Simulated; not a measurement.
Computed with DFT PBE, scalar-relativistic, plane waves, PAW. All cells share a 420 eV cutoff and Γ-centred k meshes spaced about 0.3 Å⁻¹ or finer (0.25 for metals, 2π included). No spin polarisation.

All energies are static (0 K, no zero-point motion).

Two forms of ZrTa3Ge4 were relaxed alike.

A.

```xyz
8
Lattice="3.4997 0.0000 0.0000 0.0000 4.1505 0.0000 0.0000 0.0000 9.5930" Properties=species:S:1:pos:R:3 pbc="T T T"
Zr    0.0000    0.0000    8.2459
Ta    1.7498    2.0753    6.0804
Ta    1.7498    0.0000    3.4819
Ta    0.0000    2.0753    1.3551
Ge    0.0000    0.0000    5.5867
Ge    0.0000    2.0753    3.9548
Ge    1.7498    0.0000    0.8919
Ge    1.7498    2.0753    8.7754
```

B.

```xyz
8
Lattice="3.6536 2.1094 3.0491 -3.6536 2.1094 3.0491 0.0000 -4.2188 3.0491" Properties=species:S:1:pos:R:3 pbc="T T T"
Zr    0.0000    0.0000    5.8817
Ta    2.6641    0.6248    4.1293
Ta   -0.7909   -2.6196    4.1293
Ta   -1.8732    1.9948    4.1293
Ge    0.0000    0.0000    3.1744
Ge   -2.5328   -0.6452    5.0482
Ge    0.7076    2.5161    5.0482
Ge    1.8252   -1.8708    5.0482
```

Question: Which would you expect to be lower, and how large is the difference?

Answer: B is lower, by 141 meV/atom. A has space group Pmm2 (No. 25), 17.4 Å³/atom and no gap on its mesh; B has space group R3 (No. 146), 17.6 Å³/atom and no gap. A holds Ge–Ge chains (shortest 2.64 Å); in B the shortest Ge–Ge distance is 3.19 Å. In A, Zr has 7 Ge at 2.66–2.84 Å and 6 Ta at 3.41–3.47 Å; Ta on its first site has 7 Ge at 2.69–2.76 Å, 4 Ta at 3.33–3.50 Å and 4 Zr at 3.47 Å; Ge on its first site has 2 Ge at 2.64 Å, 1 Zr at 2.66 Å and 6 Ta at 2.74–2.76 Å; 5 more sites not described. In B, Zr is surrounded by 7 Ge at 2.71–2.88 Å and 6 Ta at 3.18–3.25 Å; around Ta lie 7 Ge at 2.63–2.90 Å, 4 Ta at 3.09–3.26 Å and 2 Zr at 3.18–3.25 Å; around Ge on a site of symmetry 3 lie 1 Zr at 2.71 Å, 6 Ta at 2.75–2.90 Å and 6 Ge at 3.20–3.22 Å; 1 more site not described. Both come from trial cells of a structure search.

Spin–orbit coupling, which can matter for Ta, is left out. Trial moments fell under 0.15 μB along the way in Pmm2 and R3; another start might hold them. Cells relaxed within their symmetry can be saddle points.

Wall-clock times, where recorded: PBE single point (2 runs, 8 atoms), 29 to 88 s each on one thread; PBE cell relaxation (2 runs, 8 atoms), 3.3 to 6.2 min each on one thread; PBE phonon run, 9.7 min on 3 threads. They ran on Intel Xeon Platinum 8259CL (Skylake/Cascade Lake). Launch command of the longest: `dft run input.yaml --threads 3 --pin off --max-ram 7680MiB --backend cpu --events-out ev --progress --plain --runs-dir out`. This isn't a like-for-like benchmark. The hosts were shared with other jobs. The program was a development build.
